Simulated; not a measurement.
# GdBr3 with scf.convergence.dr2_threshold, scf.max_iter changed

All numbers are calculated (PBEsol, collinear spin, no spin-orbit coupling; PAW set soft_2, 420 eV, k-mesh 4×4×4), not measured. These are the settings of the reference run.

Cell:

```yaml
crystal:
  lattice:
    - [3.60935, -6.24063, 0.01266]
    - [3.60935, 6.24063, 0.01266]
    - [-2.32509, 0.00000, 6.66114]
  atoms:
    - { symbol: Gd, position: [0.83345, 0.16655, 0.00000] }
    - { symbol: Gd, position: [0.16655, 0.83345, 0.00000] }
    - { symbol: Br, position: [0.21093, 0.21093, 0.24328] }
    - { symbol: Br, position: [0.78907, 0.78907, 0.75672] }
    - { symbol: Br, position: [0.93979, 0.57670, 0.24021] }
    - { symbol: Br, position: [0.42330, 0.06021, 0.75979] }
    - { symbol: Br, position: [0.06021, 0.42330, 0.75979] }
    - { symbol: Br, position: [0.57670, 0.93979, 0.24021] }
```

The reference run of this cell is solved again as a single point with these keys changed:

| key | reference run | changed run |
| --- | --- | --- |
| scf.convergence.dr2_threshold | not typed | 0.0 |
| scf.max_iter | not typed | 75 |

Problem. How far do the results move?

Solution. It is refused before the calculation starts. Message: Error: invalid value for `scf.convergence.dr2_threshold`: must be finite and > 0; got 0 eV
